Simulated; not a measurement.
Computed with an electronic-structure code, DFT PBE, scalar-relativistic, plane waves, PAW. All cells share a 420 eV cutoff and Γ-centred k meshes spaced at most about 0.3 Å⁻¹ (2π included). No spin polarisation in the final relaxations.

All energies are static (0 K, no zero-point motion). All come from trial cells, and lower structures may exist.

Question: Order these relaxed structures of MgZn3O4 by energy, lowest first, with the energy over the lowest of them.
A.

```
CELL_PARAMETERS angstrom
4.61300 0.00000 0.00000
0.00000 4.61300 0.00000
0.00000 0.00000 4.61300
ATOMIC_POSITIONS crystal
Mg 0.50000 0.50000 0.50000
Zn 0.50000 0.00000 0.00000
Zn 0.00000 0.00000 0.50000
Zn 0.00000 0.50000 0.00000
O 0.25168 0.74832 0.25168
O 0.25168 0.25168 0.74832
O 0.74832 0.74832 0.74832
O 0.74832 0.25168 0.25168
```

B.

```
CELL_PARAMETERS angstrom
3.05384 0.00000 0.00000
0.00000 4.30883 0.00000
0.00000 0.00000 6.09452
ATOMIC_POSITIONS crystal
Mg 0.50000 0.50000 0.00000
Zn 0.00000 0.00000 0.75048
Zn 0.00000 0.00000 0.24952
Zn 0.50000 0.50000 0.50000
O 0.00000 0.50000 0.24469
O 0.00000 0.50000 0.75531
O 0.50000 0.00000 0.00000
O 0.50000 0.00000 0.50000
```

Answer: A (0 meV/atom), B (90 meV/atom). Forms: A Mg and Zn ordered on zinc blende sites, P-43m; B Mg and Zn ordered on rock salt sites, Pmmm. Counting O atoms around Mg and Zn (those within 1.25 times the shortest such distance or 1.15 times the sum of covalent radii, 1.27 where that leaves under three): A has Mg 4, Zn 4; B has Mg 6, Zn 6.

With atoms moved at random, P-43m came back. Other cells relaxed within their symmetry can be saddle points. Some types were kept out of the candidates beforehand, so the set may lack a known form.

Of two of the runs behind this (PBE cell relaxation; inputs of 8 atoms), the shorter took 69 s of wall time and the longer 2.2 min, on one thread of Intel Xeon at 2.5 GHz (Skylake/Cascade Lake). Launch command: `dft run input.yaml --threads 1 --pin off --max-ram 2560MiB --backend cpu --events-out ev --progress --plain --runs-dir out`. The hosts were shared, so the times are rough. The program was a development build.
